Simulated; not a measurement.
Method: PBE, scalar-relativistic; no spin polarisation; PAW, 420 eV, 8×8×8 k-mesh, Gaussian smearing of 0.05 eV. The datasets are the program's generated set soft_2.

A compound XAl3 has these computed properties.

| Quantity | Value |
| --- | --- |
| Space group | Pm-3m (No. 221) |
| Conventional cell | a = 4.104 Å, b = 4.104 Å, c = 4.104 Å, α = 90.00°, β = 90.00°, γ = 90.00° |
| Volume | 17.28 Å³/atom |
| Band gap | zero (metallic) |
| Density of states at the Fermi level | 0.47 states/(eV·atom) |
| Bader charges | X 0.69; Al -0.23 e |
| Formation energy from the elements (0 K, uncorrected) | -0.47 eV/atom |
| Bulk modulus (Birch–Murnaghan) | 102 GPa |
| Pressure derivative B0′ | 4.3 |

Sites: X on 1a, Al on 3c.

Q: Which element is X?
A. Nb
B. Sr
C. Zr
D. Y

A: C. X is Zr, so the compound is ZrAl3.

This is a trial structure; measured cells of the compound in the Crystallography Open Database are in space group I4/mmm.

Time and hardware: 8 of the runs behind this (PBE single point; inputs of 4 atoms) needed 1.3 to 15 s of wall time each (median 1.4 s), on 2 threads of Arm Neoverse V1. The hosts were shared with other jobs. The program was a development build.
